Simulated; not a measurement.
A crystal relaxed with r2SCAN in a PAW code has space group F-43m (No. 216) and a = 6.290 Å.

| atom | site | x | y | z |
| --- | --- | --- | --- | --- |
| Y | 4a | 0.0000 | 0.0000 | 0.0000 |
| Xx | 4d | 0.2500 | 0.2500 | 0.7500 |

The r2SCAN gap is direct at X: 1.94 eV. The lowest empty level at W lies only 36 meV higher, so the place of the conduction bottom isn't settled. With HSE06 the gap is 2.37 eV and direct, at X. Meshes: r2SCAN 8×8×8, HSE06 6×6×6. r2SCAN's ε∞ is 6.4 in all directions.

**Question.** Which element is Xx?
A. As
B. P
C. N
D. Sb

**Answer.** B. Xx is P: YP in the zincblende structure. Around Y lie 4 P at 2.72 Å; around P lie 4 Y at 2.72 Å.

The calculation is spin-unpolarised, and the structure need not be a phase that has been made.

Spin-orbit coupling is left out.

The meshes of the hybrids are coarse, so their gaps aren't converged to the digits shown.

Timing: 8 timed runs behind this (inputs of 2 atoms) needed 2.1 to 72 s of wall time each (median 6 s), on 2 threads of Arm Neoverse V1. The hosts were shared with other jobs. The program was a development build.
